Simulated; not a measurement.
The base level is DFT PBE, scalar-relativistic, plane waves, PAW. Cutoff 420 eV, Γ-centred meshes of about 0.25 Å⁻¹ or finer for metals and 0.3 Å⁻¹ for insulators (2π included), Gaussian smearing. No spin polarisation.

Structures of Rb₂PbO₂, relaxed with PBE:

A.

Space group P6_3/mmc (No. 194). a = 3.876 Å, b = 3.876 Å, c = 23.233 Å, α = 90.00°, β = 90.00°, γ = 120.00°
| atom | site | symmetry | x | y | z |
| --- | --- | --- | --- | --- | --- |
| Rb | 4f | 3m. | 0.3333 | 0.6667 | 0.1258 |
| Pb | 2a | -3m. | 0.0000 | 0.0000 | 0.0000 |
| O | 4f | 3m. | 0.3333 | 0.6667 | 0.5613 |

B.

Space group P6_3mc (No. 186). a = 4.444 Å, b = 4.444 Å, c = 16.081 Å, α = 90.00°, β = 90.00°, γ = 120.00°
```csv
atom,site,symmetry,x,y,z
Rb,2b,3m.,0.3333,0.6667,0.1907
Rb,2b,3m.,0.3333,0.6667,0.8707
Pb,2a,3m.,0.0000,0.0000,0.5148
O,2b,3m.,0.3333,0.6667,0.4613
O,2a,3m.,0.0000,0.0000,0.1469
```

With PBE the energies per atom relative to A are: B −10 meV.

**Question.** What do the differences become with r2SCAN (500 eV) at these PBE geometries?

**Answer.** Two of them come within 10 meV/atom on cells that aren't relaxed at this level, so their order isn't resolved.

```json
{"cell": "A", "group": "P6_3/mmc", "coarse PBE screen (meV/atom, to 10)": "0", "PBE, fine mesh (meV/atom)": "0", "r2SCAN at the PBE cell (meV/atom)": "0", "r2SCAN pressure (GPa)": "-1.2", "gap PBE (eV)": "0.00", "gap r2SCAN (eV)": "0.00"}
{"cell": "B", "group": "P6_3mc", "coarse PBE screen (meV/atom, to 10)": "10", "PBE, fine mesh (meV/atom)": "-10", "r2SCAN at the PBE cell (meV/atom)": "-4", "r2SCAN pressure (GPa)": "-1.4", "gap PBE (eV)": "1.21", "gap r2SCAN (eV)": "1.46"}
```

Energies count from A, gaps are read on the mesh, and pressure is positive in compression.

For metals, differences of a few meV/atom aren't resolved. Spin–orbit coupling, which can matter for Pb, is left out. Kohn–Sham gaps at this level usually fall short of measured ones. The missing spin–orbit coupling can work the other way here. With atoms moved at random, B (by 139 meV/atom) fell into a lower structure. A had no clear such test and can be a saddle point.

Wall times, where recorded: PBE cell relaxation (2 runs, 10 atoms), 44 to 77 s each on one thread; r2SCAN single point (2 runs, 10 atoms), 37 to 88 s each on one thread; PBE phonon run, 9.2 min on 3 threads. They ran on Arm Neoverse V2. Launch command of the longest: `dft run input.yaml --threads 3 --pin off --max-ram 7680MiB --backend cpu --events-out ev --progress --plain --runs-dir out`. Each time covers all that its run computed. The hosts were shared with other jobs. The program was a development build.
